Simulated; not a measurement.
Level of theory: DFT PBE, scalar-relativistic, plane waves, PAW. All cells share a 420 eV cutoff and Γ-centred k meshes spaced about 0.3 Å⁻¹ or finer (0.25 for metals, 2π included). No spin polarisation.

These relaxed cells of BeZn2O3 both derive from the zinc-blende structure, more or less distorted, and differ in how Be and Zn are arranged on its sites.

Cell 1.

Space group Imm2 (No. 44). a = 3.025 Å, b = 9.210 Å, c = 4.421 Å, α = 90.00°, β = 90.00°, γ = 90.00°
```tsv
atom	site	symmetry	x	y	z
Be	2a	mm2	0.0000	0.0000	0.0077
Zn	4d	m..	0.5000	0.1616	0.5041
O	4d	m..	0.5000	0.3521	0.7151
O	2b	mm2	0.5000	0.0000	0.8039
```

Cell 2.

Space group P3m1 (No. 156). a = 3.068 Å, b = 3.068 Å, c = 7.713 Å, α = 90.00°, β = 90.00°, γ = 120.00°
```tsv
atom	site	symmetry	x	y	z
Be	1a	3m.	0.0000	0.0000	0.0085
Zn	1c	3m.	0.6667	0.3333	0.6863
Zn	1b	3m.	0.3333	0.6667	0.3227
O	1c	3m.	0.6667	0.3333	0.9421
O	1a	3m.	0.0000	0.0000	0.2146
O	1b	3m.	0.3333	0.6667	0.5759
```

Problem. Which ordering is lower in energy, and by how much?

Solution. Cell 1 (Imm2) is lower; cell 2 (P3m1) lies 81 meV/atom higher. Cell 1, 10.3 Å³/atom, gap 1.72 eV on its mesh: Be has 2 O at 1.64 Å and 2 O at 1.76 Å; around Zn lie 4 O at 1.98–1.99 Å; O on a site of symmetry m is surrounded by 1 Be at 1.64 Å and 3 Zn at 1.98–1.99 Å; O on a site of symmetry mm2 is surrounded by 2 Be at 1.76 Å and 2 Zn at 1.99 Å. Cell 2, 10.5 Å³/atom, gap 1.50 eV on its mesh: Be has 1 O at 1.59 Å and 3 O at 1.84 Å; Zn on its first site has 4 O at 1.97 Å; Zn on its second site is surrounded by 4 O at 1.95–1.96 Å; O on its first site is surrounded by 3 Be at 1.84 Å and 1 Zn at 1.97 Å; 2 more sites not described. Another cell of the search lies lower still, by 40 meV/atom.

Kohn–Sham gaps at this level usually fall short of measured ones. With atoms moved at random, cell 1 came back. Cell 2 had no clear such test and can be a saddle point. Other orderings may lie lower.

Cost: 3 of the runs behind this (PBE cell relaxation; inputs of 6 to 12 atoms) needed 55 s to 4 min of wall time each, on one thread of Arm Neoverse V2. Launch command: `dft run input.yaml --threads 1 --pin off --max-ram 2560MiB --backend cpu --events-out ev --progress --plain --runs-dir out`. The hosts were shared, so the times are rough. The program was a development build.
